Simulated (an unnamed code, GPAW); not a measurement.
# Work function of 1T-CrSTe under 1T-VSe2, AA' at several levels, part 2 of 3

Aim: the work function of both faces of 1T-CrSTe under 1T-VSe2, AA', and its spread over functionals and bases.

GPAW 26.7.0 and the unnamed code; unnamed-code plane waves; layer without images along its normal, relaxation of atoms and in-plane cell, with D3(BJ) dispersion (the session's first sound run).

So far. Step 2 (Relaxation): The relaxation lowered the energy of the cell by 0.459 eV.

**3. The slab's potential**

The work function is the vacuum plateau of the electrostatic potential less the Fermi level; a dipole layer lets the two faces have plateaus of their own.

This step: GPAW, PAW setups; slab in vacuum (GPAW 26.7.0).

The cell differs from the one that the last finished run ended in (c 43.031 → 25.175 Å).

Contents of run.py:

```python
import json
import numpy as np
from ase import Atoms
from gpaw import GPAW, PW

slab = Atoms(
    ['Te', 'Cr', 'S', 'Se', 'V', 'Se'],
    positions=[
        [1.67909, 0.96942, 8.00000],
        [0.00000, 0.00000, 9.96321],
        [0.00000, 1.93885, 11.16368],
        [1.67909, 0.96942, 14.05563],
        [0.00000, 1.93885, 15.61011],
        [-0.00000, 0.00000, 17.17515]],
    cell=[[3.35818, 0.0, 0.0], [-1.67909, 2.90827, 0.0], [0.0, 0.0, 25.1751]],
    pbc=[True, True, False],
    magmoms=[0.0, 3.0, 0.0, 0.0, 1.0, 0.0])

slab.calc = GPAW(mode=PW(400), xc='PBE', kpts={'size': (9, 9, 1), 'gamma': True},
                 occupations={'name': 'fermi-dirac', 'width': 0.05}, nbands='140%',
                 convergence={'density': 1e-05}, maxiter=200,
                 poissonsolver={'dipolelayer': 'xy'},
                 symmetry={'tolerance': 1e-3}, txt='slab.txt')
result = {}
energy = slab.get_potential_energy()
fermi = slab.calc.get_fermi_level()
v = slab.calc.get_electrostatic_potential().mean((0, 1)) - fermi
n = slab.calc.get_pseudo_density().mean((0, 1))
L = slab.cell[2, 2]
z = np.arange(len(v)) * L / len(v)
low, high = slab.positions[:, 2].min(), slab.positions[:, 2].max()
below, above = np.interp([low - 5.8, high + 5.8], z, v)
slopes = [np.interp(x, z, np.gradient(v, z)) for x in (low - 5.8, high + 5.8)]
eps = np.array([[slab.calc.get_eigenvalues(k, s) for k in range(len(slab.calc.get_ibz_k_points()))]
                for s in range(slab.calc.get_number_of_spins())]) - fermi
top, bottom = eps[eps < 0].max(), eps[eps > 0].min()
dipole = slab.get_dipole_moment()[2]
print(f'energy {energy:.4f} eV, Fermi level {fermi:.4f} eV, dipole {dipole:.5f} e A')
print(f'potential 5.8 A off the faces, from the Fermi level: lower {below:.4f} eV, upper {above:.4f} eV')
print(f'slope of the potential there: lower {slopes[0]:.5f}, upper {slopes[1]:.5f} eV/A')
print(f'nearest levels on the mesh: {top:.4f} and {bottom:.4f} eV')
print('magnetic moment', round(slab.get_magnetic_moment(), 3))
result.update(energy=energy, fermi=fermi, dipole=dipole, below=below, above=above, slopes=slopes, edges=[top, bottom],
              z=z.tolist(), v=v.tolist(), n=n.tolist(), positions=slab.positions.tolist(),
              forces=slab.get_forces(apply_constraint=False).tolist(), moments=slab.get_magnetic_moments().tolist())
json.dump(result, open('result.json', 'w'))
```

Command:

```bash
OMP_NUM_THREADS=1 OPENBLAS_NUM_THREADS=1 python run.py
```

The program printed:

```text
energy -35.3613 eV, Fermi level 1.1165 eV, dipole -0.02542 e A
potential 5.8 A off the faces, from the Fermi level: lower 4.5506 eV, upper 5.0214 eV
slope of the potential there: lower -0.00000, upper 0.00000 eV/A
nearest levels on the mesh: -0.0471 and 0.0212 eV
magnetic moment 3.245
```

This step gave:

```
dipole along the normal                    : -0.02542 e·Å
levels nearest the Fermi level on the mesh : -0.04714, 0.02117 eV from the Fermi level
upper work function                        : 5.021 eV
lower work function                        : 4.551 eV
site moments                               : -0.07280, 2.466, -0.07182, -0.04013, 0.7120, -0.03975 μB
sum of the site moments                    : 2.953 μB
```

The electrostatic potential energy of an electron (without an applied field's), less the Fermi level, planar mean oscillates, so the rows of the table below give means over windows of 1 Å about each position, cut where the curve ends. Its maxima inside the range that stand out by 2 % of the span (Å: eV): 9.1: -2.35, 10.6: -8.21, 12.6: 4.08, 14.9: -4.97, 16.4: -4.76. Its minima: 8.0: -23.6, 10.0: -12.9, 11.1: -17.2, 14.1: -19.8, 15.6: -13.2, 17.2: -19.7.

The electrostatic potential energy of an electron (without an applied field's), less the Fermi level, planar mean by z; means over each step:

z (Å), electrostatic potential energy of an electron (without an applied field's), less the Fermi level, planar mean (eV) and a bar from the least value:
```
        0        4.6 ##############################
        1        4.6 #############################
        2        4.6 #############################
        3        4.6 #############################
        4        4.5 #############################
        5        4.5 #############################
        6        4.2 #############################
        7       -1.1 ######################
        8      -18.6 
        9       -4.7 ##################
       10      -10.5 ##########
       11      -12.6 ########
       12        0.5 ########################
       13        1.8 ##########################
       14      -14.1 ######
       15       -7.6 ##############
       16       -8.8 ############
       17      -13.9 ######
       18       -0.9 ######################
       19        4.7 ##############################
       20        5.0 ##############################
       21        5.0 ##############################
       22        5.0 ##############################
       23        5.0 ##############################
       24        5.0 ##############################
       25        5.0 ##############################
```

The pseudo valence density, planar mean oscillates, so the rows of the table below give means over windows of 1 Å about each position, cut where the curve ends. Its maxima inside the range that stand out by 2 % of the span (Å: e/Å³): 7.6: 0.325, 8.6: 0.364, 10.1: 0.532, 13.6: 0.372, 14.5: 0.445, 15.5: 1.49, 16.8: 0.440, 17.6: 0.367. Its minima: 8.0: 0.108, 9.2: 0.267, 12.6: 0.0624, 14.1: 0.209, 14.9: 0.404, 16.4: 0.396, 17.2: 0.208.

Pseudo valence density, planar mean against z; means over each step:

```tsv
z (Å)	pseudo valence density, planar mean (e/Å³)
4	5.7e-5
5	9.7e-4
6	0.0163
7	0.181
8	0.230
9	0.305
10	0.468
11	0.442
12	0.197
13	0.148
14	0.323
15	0.656
16	0.871
17	0.342
18	0.205
19	0.0166
20	8.0e-4
21	4.5e-5
```

Site moment by atom:

```tsv
atom	site moment (μB)
Te1	-0.07
Cr2	2.47
S3	-0.07
Se4	-0.04
V5	0.71
Se6	-0.04
```

Force by atom:

```tsv
atom	x (eV/Å)	y (eV/Å)	z (eV/Å)	size
Te1	0.000	0.000	-0.137	0.137
Cr2	0.000	0.000	-0.178	0.178
S3	0.000	0.000	0.109	0.109
Se4	0.000	0.000	-0.031	0.031
V5	0.000	0.000	0.059	0.059
Se6	0.000	0.000	0.179	0.179
```

The potential is flat to 4.9e-6 eV/Å where it is read, so the vacuum is wide enough. The geometry is the other program's minimum (found with a dispersion term); here the largest force on a free atom is 0.18 eV/Å.

**4. Self-consistent run: xc = "RPBE"**

The same geometry under RPBE, to see how far the functional moves the levels against the vacuum.

Edit run.py of step 3 so:

```diff
@@ -18,3 +18,3 @@
 
-slab.calc = GPAW(mode=PW(400), xc='PBE', kpts={'size': (9, 9, 1), 'gamma': True},
+slab.calc = GPAW(mode=PW(400), xc='RPBE', kpts={'size': (9, 9, 1), 'gamma': True},
                  occupations={'name': 'fermi-dirac', 'width': 0.05}, nbands='140%',
```

The program printed:

```text
energy -33.0273 eV, Fermi level 1.2131 eV, dipole -0.02586 e A
potential 5.8 A off the faces, from the Fermi level: lower 4.4516 eV, upper 4.9306 eV
slope of the potential there: lower -0.00001, upper 0.00000 eV/A
nearest levels on the mesh: -0.0228 and 0.0048 eV
magnetic moment 3.304
```

Numbers from this step:

```yaml
dipole_along_the_normal: -0.02586 e·Å
levels_nearest_the_fermi_level_on_the_mesh: -0.02283, 0.004789 eV from the Fermi level
upper_work_function: 4.931 eV
lower_work_function: 4.452 eV
site_moments: -0.07703, 2.514, -0.08139, -0.04780, 0.7594, -0.04760 μB
sum_of_the_site_moments: 3.019 μB
```

The electrostatic potential energy of an electron (without an applied field's), less the Fermi level, planar mean oscillates, so the rows of the table below give means over windows of 1 Å about each position, cut where the curve ends. Its maxima inside the range that stand out by 2 % of the span (Å: eV): 9.1: -2.47, 10.6: -8.31, 12.6: 3.95, 14.9: -5.07, 16.4: -4.86. Its minima: 8.0: -23.7, 10.0: -13.0, 11.1: -17.3, 14.1: -19.9, 15.6: -13.3, 17.2: -19.8.

Table of electrostatic potential energy of an electron (without an applied field's), less the Fermi level, planar mean by z; means over each step:

```tsv
z (Å)	electrostatic potential energy of an electron (without an applied field's), less the Fermi level, planar mean (eV)
0	4.54
1	4.45
2	4.45
3	4.45
4	4.45
5	4.43
6	4.09
7	-1.24
8	-18.7
9	-4.77
10	-10.6
11	-12.7
12	0.385
13	1.65
14	-14.2
15	-7.75
16	-8.92
17	-14.0
18	-1.01
19	4.61
20	4.91
21	4.93
22	4.93
23	4.93
24	4.93
25	4.89
```

The pseudo valence density, planar mean oscillates, so the rows of the table below give means over windows of 1 Å about each position, cut where the curve ends. Its maxima inside the range that stand out by 2 % of the span (Å: e/Å³): 7.6: 0.325, 8.6: 0.364, 10.1: 0.532, 13.6: 0.372, 14.5: 0.445, 15.5: 1.49, 16.8: 0.440, 17.6: 0.367. Its minima: 8.0: 0.109, 9.2: 0.267, 12.6: 0.0614, 14.1: 0.210, 14.9: 0.404, 16.4: 0.396, 17.2: 0.208.

The pseudo valence density, planar mean by z; means over each step:

z (Å), pseudo valence density, planar mean (e/Å³) and a bar:
```
        4       0.00 
        5       0.00 
        6       0.02 #
        7       0.18 ######
        8       0.23 ########
        9       0.30 ###########
       10       0.47 ################
       11       0.44 ###############
       12       0.20 #######
       13       0.15 #####
       14       0.32 ###########
       15       0.66 #######################
       16       0.87 ##############################
       17       0.34 ############
       18       0.21 #######
       19       0.02 #
       20       0.00 
       21       0.00
```

Site moment by atom:

```tsv
atom	site moment (μB)
Te1	-0.08
Cr2	2.51
S3	-0.08
Se4	-0.05
V5	0.76
Se6	-0.05
```

Force by atom:

```tsv
atom	x (eV/Å)	y (eV/Å)	z (eV/Å)	size
Te1	0.000	0.000	-0.390	0.390
Cr2	0.000	0.000	-0.255	0.255
S3	0.000	0.000	0.309	0.309
Se4	0.000	0.000	-0.139	0.139
V5	0.000	0.000	0.063	0.063
Se6	0.000	0.000	0.412	0.412
```

The upper face's work function is 4.931 eV, against 5.021 eV in the first plane-wave PBE run at this geometry.

**5. OptPBE vdW: xc = "optPBE-vdW"**

The same geometry under optPBE-vdW, to see how far the functional moves the levels against the vacuum (the van der Waals functionals take revPBE setups).

Edit run.py of step 4 so:

```diff
@@ -18,3 +18,3 @@
 
-slab.calc = GPAW(mode=PW(400), xc='RPBE', kpts={'size': (9, 9, 1), 'gamma': True},
+slab.calc = GPAW(mode=PW(400), xc='optPBE-vdW', kpts={'size': (9, 9, 1), 'gamma': True},
                  occupations={'name': 'fermi-dirac', 'width': 0.05}, nbands='140%',
```

The program printed:

```text
energy -96.0937 eV, Fermi level 0.9868 eV, dipole -0.02644 e A
potential 5.8 A off the faces, from the Fermi level: lower 4.7566 eV, upper 5.2463 eV
slope of the potential there: lower -0.00001, upper 0.00001 eV/A
nearest levels on the mesh: -0.0436 and 0.0265 eV
magnetic moment 3.229
```

Numbers from this step:

| Property | Result |
| --- | --- |
| dipole along the normal | -0.02644 e·Å |
| levels nearest the Fermi level on the mesh | -0.04355, 0.02652 eV from the Fermi level |
| upper work function | 5.246 eV |
| lower work function | 4.757 eV |
| site moments | -0.07337, 2.461, -0.06827, -0.03873, 0.7058, -0.03855 μB |
| sum of the site moments | 2.948 μB |

The upper face's work function is 5.246 eV, against 5.021 eV in the first plane-wave PBE run at this geometry.

**6. Self-consistent run: xc = "vdW-DF2"**

The same geometry under vdW-DF2, to see how far the functional moves the levels against the vacuum (the van der Waals functionals take revPBE setups).

Edit run.py of step 5 so:

```diff
@@ -18,3 +18,3 @@
 
-slab.calc = GPAW(mode=PW(400), xc='optPBE-vdW', kpts={'size': (9, 9, 1), 'gamma': True},
+slab.calc = GPAW(mode=PW(400), xc='vdW-DF2', kpts={'size': (9, 9, 1), 'gamma': True},
                  occupations={'name': 'fermi-dirac', 'width': 0.05}, nbands='140%',
```

The program printed:

```text
energy -384.9496 eV, Fermi level 0.9696 eV, dipole -0.02798 e A
potential 5.8 A off the faces, from the Fermi level: lower 4.8550 eV, upper 5.3733 eV
slope of the potential there: lower -0.00011, upper 0.00009 eV/A
nearest levels on the mesh: -0.0459 and 0.0355 eV
magnetic moment 3.213
```

This step gave:

```
dipole along the normal                    : -0.02798 e·Å
levels nearest the Fermi level on the mesh : -0.04588, 0.03552 eV from the Fermi level
upper work function                        : 5.373 eV
lower work function                        : 4.855 eV
site moments                               : -0.06048, 2.404, -0.05162, -0.03627, 0.7182, -0.03641 μB
sum of the site moments                    : 2.938 μB
```

The electrostatic potential energy of an electron (without an applied field's), less the Fermi level, planar mean by z:

```tsv
z (Å)	electrostatic potential energy of an electron (without an applied field's), less the Fermi level, planar mean (eV)
0.0	5.11
0.5	4.86
1.0	4.86
1.5	4.86
2.0	4.86
2.5	4.86
3.0	4.85
3.5	4.85
4.0	4.85
4.5	4.85
5.0	4.83
5.5	4.77
6.0	4.53
6.5	3.62
7.0	0.196
7.5	-10.9
8.0	-23.6
8.5	-11.5
9.0	-2.73
9.5	-6.49
10.0	-12.9
10.5	-8.18
11.0	-15.4
11.5	-8.47
12.0	1.96
12.5	4.13
13.0	2.77
13.5	-4.49
14.0	-19.2
14.5	-9.56
15.0	-5.71
15.5	-12.8
16.0	-8.70
16.5	-5.53
17.0	-17.4
17.5	-11.7
18.0	0.662
18.5	4.23
19.0	5.10
19.5	5.30
20.0	5.35
20.5	5.37
21.0	5.37
21.5	5.37
22.0	5.37
22.5	5.37
23.0	5.37
23.5	5.37
24.0	5.37
24.5	5.37
25.0	5.24
```

The upper face's work function is 5.373 eV, against 5.021 eV in the first plane-wave PBE run at this geometry.

**7. Real-space grid: mode = "fd"**

A real-space grid is a second complete basis, so it checks the plane-wave result.

Edit run.py of step 6 so:

```diff
@@ -3,3 +3,3 @@
 from ase import Atoms
-from gpaw import GPAW, PW
+from gpaw import GPAW
 
@@ -18,3 +18,3 @@
 
-slab.calc = GPAW(mode=PW(400), xc='vdW-DF2', kpts={'size': (9, 9, 1), 'gamma': True},
+slab.calc = GPAW(mode='fd', h=0.18, xc='PBE', kpts={'size': (9, 9, 1), 'gamma': True},
                  occupations={'name': 'fermi-dirac', 'width': 0.05}, nbands='140%',
```

The program printed:

```text
energy -35.4118 eV, Fermi level -4.7882 eV, dipole -0.02533 e A
potential 5.8 A off the faces, from the Fermi level: lower 4.5536 eV, upper 5.0228 eV
slope of the potential there: lower -0.00002, upper 0.00001 eV/A
nearest levels on the mesh: -0.0480 and 0.0196 eV
magnetic moment 3.249
```

Numbers from this step:

```
dipole along the normal                    : -0.02533 e·Å
levels nearest the Fermi level on the mesh : -0.04802, 0.01962 eV from the Fermi level
upper work function                        : 5.023 eV
lower work function                        : 4.554 eV
site moments                               : -0.07274, 2.472, -0.07214, -0.04033, 0.7142, -0.03994 μB
sum of the site moments                    : 2.961 μB
```

The electrostatic potential energy of an electron (without an applied field's), less the Fermi level, planar mean oscillates, so the rows of the table below give means over windows of 1 Å about each position, cut where the curve ends. Its maxima inside the range that stand out by 2 % of the span (Å: eV): 9.1: -2.30, 10.5: -8.12, 12.5: 4.08, 14.8: -4.92, 16.4: -4.75. Its minima: 8.0: -23.7, 10.0: -12.9, 11.1: -17.2, 14.0: -19.7, 15.6: -13.2, 17.2: -19.8.

The electrostatic potential energy of an electron (without an applied field's), less the Fermi level, planar mean by z; means over each step:

```tsv
z (Å)	electrostatic potential energy of an electron (without an applied field's), less the Fermi level, planar mean (eV)
0	4.57
1	4.55
2	4.55
3	4.55
4	4.55
5	4.53
6	4.20
7	-1.12
8	-18.6
9	-4.66
10	-10.5
11	-12.6
12	0.528
13	1.79
14	-14.1
15	-7.63
16	-8.81
17	-13.9
18	-0.924
19	4.71
20	5.01
21	5.02
22	5.02
23	5.02
24	5.02
25	5.02
```

The upper face's work function is 5.023 eV, against 5.021 eV in the first plane-wave PBE run at this geometry.

**8. Atomic orbitals: mode = "lcao"**

Atom-centred orbitals end a few angstrom from the surface, which tests how much the density's tail matters.

Edit run.py of step 7 so:

```diff
@@ -18,4 +18,4 @@
 
-slab.calc = GPAW(mode='fd', h=0.18, xc='PBE', kpts={'size': (9, 9, 1), 'gamma': True},
-                 occupations={'name': 'fermi-dirac', 'width': 0.05}, nbands='140%',
+slab.calc = GPAW(mode='lcao', basis='dzp', h=0.18, xc='PBE', kpts={'size': (9, 9, 1), 'gamma': True},
+                 occupations={'name': 'fermi-dirac', 'width': 0.05}, nbands='120%',
                  convergence={'density': 1e-05}, maxiter=200,
```

The program printed:

```text
energy -33.7199 eV, Fermi level -4.8390 eV, dipole -0.01315 e A
potential 5.8 A off the faces, from the Fermi level: lower 4.7172 eV, upper 4.9607 eV
slope of the potential there: lower 0.00000, upper 0.00000 eV/A
nearest levels on the mesh: -0.0547 and 0.0046 eV
magnetic moment 3.267
```

Numbers from this step:

| Property | Result |
| --- | --- |
| dipole along the normal | -0.01315 e·Å |
| levels nearest the Fermi level on the mesh | -0.05467, 0.004642 eV from the Fermi level |
| upper work function | 4.961 eV |
| lower work function | 4.717 eV |
| site moments | -0.07939, 2.461, -0.07857, -0.04197, 0.7313, -0.04142 μB |
| sum of the site moments | 2.951 μB |

The electrostatic potential energy of an electron (without an applied field's), less the Fermi level, planar mean oscillates, so the rows of the table below give means over windows of 1 Å about each position, cut where the curve ends. Its maxima inside the range that stand out by 2 % of the span (Å: eV): 9.1: -2.52, 10.5: -8.11, 12.5: 4.15, 14.8: -5.06, 16.4: -4.88. Its minima: 8.0: -23.9, 10.0: -13.0, 11.1: -17.3, 14.0: -19.8, 15.6: -13.3, 17.2: -19.9.

Electrostatic potential energy of an electron (without an applied field's), less the Fermi level, planar mean against z; means over each step:

z (Å), electrostatic potential energy of an electron (without an applied field's), less the Fermi level, planar mean (eV) and a bar from the least value:
```
        0        4.7 ##############################
        1        4.7 ##############################
        2        4.7 ##############################
        3        4.7 ##############################
        4        4.7 ##############################
        5        4.7 ##############################
        6        4.5 #############################
        7       -1.0 #######################
        8      -18.8 
        9       -4.9 ##################
       10      -10.5 ##########
       11      -12.6 ########
       12        0.6 ########################
       13        1.8 ##########################
       14      -14.2 ######
       15       -7.8 ##############
       16       -8.9 ############
       17      -14.0 ######
       18       -0.9 #######################
       19        4.7 ##############################
       20        5.0 ##############################
       21        5.0 ##############################
       22        5.0 ##############################
       23        5.0 ##############################
       24        5.0 ##############################
       25        5.0 ##############################
```

The upper face's work function is 4.961 eV, against 5.021 eV in the first plane-wave PBE run at this geometry.

**9. The ladder**

The series side by side:

```tsv
no.	run	upper work function (eV)	lower work function (eV)
1	pw	5.021	4.551
2	RPBE	4.931	4.452
3	optPBE vdW	5.246	4.757
4	vdW DF2	5.373	4.855
5	fd	5.023	4.554
6	lcao	4.961	4.717
```

(Part 2 of 3 ends here.)

[Logs are printed without paths, hosts, clocks, repeated set-up lines and the standing remarks that a program may print on its own settings, such as how far it seeks lower states.]

[Hosts, paths, dates, database ids (printed as entryN), source tags and the programs' standing remarks are cut or masked in the printed files.]
